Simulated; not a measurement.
## Prototype screening

The calculation used DFT PBE, scalar-relativistic, plane waves, PAW. All cells share a 420 eV cutoff and Γ-centred k meshes spaced at most 0.3 Å⁻¹ (0.19 for metals, 2π included).

Each formula was placed on the sites of the named type and relaxed at zero pressure without lowering the symmetry. No run is spin-polarised. The smearing is 0.1 eV for metals and 0.01 to 0.02 eV otherwise. Energies over the elements count from the elements' standard structures at the same level (H₂, O₂ as molecules), with no empirical corrections.

For metals, differences of a few meV/atom aren't resolved. No dispersion correction is applied, so the spacing between layers, chains or molecules is poorly fixed, and with it the volume and density (PtC3 P6_3/mmc). Spin–orbit coupling is left out.

| formula | started on type | final group | a or a / b (Å) | c (Å) | V (Å³/atom) | E over elements (eV/atom) | gap on mesh (eV) |
| --- | --- | --- | --- | --- | --- | --- | --- |
| PtC3 | Ni3Sn (D0_19) | P6_3/mmc | 4.28 | 9.37 | 18.6 | 2.01 | 0.00 |
| Be2Ir | AlB2 | P6/mmm | 3.62 | 2.67 | 10.1 | -0.49 | 0.00 |
| Li3O | Li3N | P6/mmm | ? | ? | ? | -1.10 | 0.00 |
| LiH2 | AlB2 | P6/mmm | ? | ? | ? | 0.20 | 0.00 |

(1) Cell and volume of Li3O on the Li3N type?

(2) Cell and volume of LiH2 on the AlB2 type?

Answers

(1) a = 3.61 Å, c = 3.95 Å, V = 11.1 Å³/atom

(2) a = 2.92 Å, c = 2.47 Å, V = 6.1 Å³/atom

Cost: 4 runs of about 1.6 core-minutes in all, on Arm Neoverse V1, Intel Xeon Platinum 8488C (Sapphire Rapids), Intel Xeon 6975P-C (Granite Rapids) and other processors (shared hosts).